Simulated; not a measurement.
Stability checks on a candidate for MgZn2O3

The structure comes from a generated guess, relaxed at this level; another structure or a mixture of phases may lie lower.

Computed with an electronic-structure code, DFT PBE, scalar-relativistic, plane waves, PAW. Settings of the last relaxation (6-atom cell): 420 eV, 12×12×12 k points, Gaussian smearing of 0.02 eV, no spin polarisation.

```xyz
6
Lattice="-1.5242 1.5242 6.4498 1.5242 -1.5242 6.4498 1.5242 1.5242 -6.4498" Properties=species:S:1:pos:R:3 pbc="T T T"
Mg    0.0000    0.0000    0.0000
Zn    0.0000    0.0000    8.6086
Zn    0.0000    0.0000    4.2910
O     0.0000    0.0000   10.7661
O     0.0000    0.0000    6.4498
O     0.0000    0.0000    2.1335
```

Formation energies are uncorrected and refer to the elements' standard structures at the same level (O₂ as a molecule).

**Question.** These tests were run: energy against the elements; phonons at Γ; elastic tensor. What do they show?

**Answer.**

```tsv
test	result
energy against the elements	−1.746 eV/atom
phonons at Γ	lowest optical mode 123 cm⁻¹
elastic tensor	least eigenvalue 53 GPa
```

It fails none of these tests. Whether a mixture of other phases lies lower isn't tested here. Phonons away from Γ weren't computed.

The run for the phonons used a 12×12×12 k mesh. The run for the elastic tensor used a 12×12×12 k mesh.

Wall times, where recorded: PBE single point (6 atoms), 1.5 s; PBE cell relaxation (6 atoms), 8 s; PBE elastic-constant run (6 atoms), 3.6 min; PBE phonon run, 8.3 min. They ran on 4 threads of Intel Xeon 6975P-C (Granite Rapids). The times give a sense of scale, and aren't a controlled comparison. The hosts were shared, and the program was a development build.
